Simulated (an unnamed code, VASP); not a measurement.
# Two plane-wave programs on Te2Mo

```xyz
3
Lattice="3.5044 0.0000 0.0000 -1.7522 3.0349 0.0000 0.0000 0.0000 32.0000" Properties=species:S:1:pos:R:3 pbc="T T T"
Mo    0.0000    0.0000   16.0000
Te    0.0000    2.0233   17.8167
Te    0.0000    2.0233   14.1833
```

The cell was built by a generator and needn't be a form met in nature.

Alike in both runs: functional PBE; dispersion D3(BJ); k mesh 9 × 9 × 1; occupations gaussian, width 0.02 eV; no spin polarisation.

The unnamed code relaxed the structure, and its values are those at the end. VASP's run is a single point on that final structure, the one shown.

```csv
,VASP,unnamed code
version,VASP 6.6.1,unnamed code
potentials or method,"VASP PAW PBE potentials, release 64 (Mo_sv, Te)","scalar-relativistic, plane waves, PAW"
plane-wave cutoff (eV),520,420
valence electrons in the cell,26,46
```

|  | VASP | unnamed code | unnamed code less VASP |
| --- | --- | --- | --- |
| gap on the k mesh at the Fermi level (eV) | 1.19 | 1.19 | +0.001 |
| least direct gap on the mesh (eV) | 1.19 | 1.19 | +0.001 |
| rms of the force components (eV/Å) | 0.006 | 0.000 | -0.0060 |

The two sets of potentials don't hold the same shells in valence. The unnamed code warned: «dispersion_switch_in_reach».

Caveats: spin-orbit coupling is left out, which moves the levels of the heavy elements. Expect the measured gap to be larger: semilocal functionals such as PBE lack the derivative discontinuity.

Cost of the runs:

|  | unnamed code | VASP |
| --- | --- | --- |
| wall time | 93 s | not given |
| run on | 1 thread | 1 core |
| processor | Arm Neoverse V2 | Intel Xeon Platinum 8259CL (Skylake/Cascade Lake) |
| launch command | `dft run input.yaml --threads 1 --pin off --max-ram 3072MiB --backend cpu --events-out ev --progress --plain --runs-dir out` | `mpirun -np 1 vasp_std > vasp.out` |

Each run was timed once on a shared host, so it is rough. The unnamed code's time covers its whole relaxation, of 7 steps. The unnamed code was a development build. These times show the scale of the cost.
